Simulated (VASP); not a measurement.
Here is a VASP 6.6.1 calculation.

Contents of INCAR:

```
SYSTEM = Si2Ni
ALGO     = Fast           ! electronic algorithm
DIPOL    = 0.5 0.5 0.500
EDIFF    = 1E-6           ! SCF threshold, eV
EDIFFG   = -0.02          ! ionic threshold
ENCUT    = 520            ! plane-wave cutoff, eV
GGA      = CA             ! functional
IBRION   = 2              ! ionic algorithm
IDIPOL   = 3            
ISIF     = 2              ! what is computed and relaxed
ISMEAR   = 1              ! smearing method
KPAR     = 2            
LASPH    = .TRUE.         ! aspherical terms in the spheres
LCHARG   = .FALSE.        ! write CHGCAR
LDIPOL   = .TRUE.       
LREAL    = .FALSE.        ! projectors in reciprocal space
LWAVE    = .FALSE.        ! write WAVECAR
NELM     = 120            ! most SCF steps
NSW      = 90             ! ionic steps
PREC     = Accurate       ! precision mode
SIGMA    = 0.1            ! smearing width, eV
```

The input KPOINTS:

```
k-points
0
G
  10 10 1
  0 0 0
```

POSCAR

```
Si2Ni
1.0
    3.8205120900      0.0000000000      0.0000000000
   -1.9102560000      3.3086605700      0.0000000000
    0.0000000000      0.0000000000     30.4236235800
Si Ni
4 2
Direct
    0.6666670000      0.3333330000      0.4246389600
    0.0000000000      1.0000000000      0.4748818300
    0.3333340000      0.6666660000      0.5251214400
    0.6666670000      0.3333330000      0.5753610400
    0.3333340000      0.6666660000      0.4497587600
    0.0000000000      1.0000000000      0.5502379800
```

Potentials or basis: VASP PAW LDA potentials, release 64 (Si, Ni).

The run is started by

```console
$ cat potpaw_LDA.64/Si/POTCAR potpaw_LDA.64/Ni/POTCAR > POTCAR
$ mpirun -np 2 vasp_std > vasp.out
```

(1) Predict the energy gained by relaxing.

(2) Predict the band gap on the k mesh.

## Answers

(1) 21.2 meV/atom.

(2) none (metal or under the smearing width).

The LDA relaxation behind this (6 atoms in its input) took 5.3 min of wall time on 2 MPI ranks of Intel Xeon Platinum 8559C (Emerald Rapids). The host was shared with other jobs, which can slow a run.
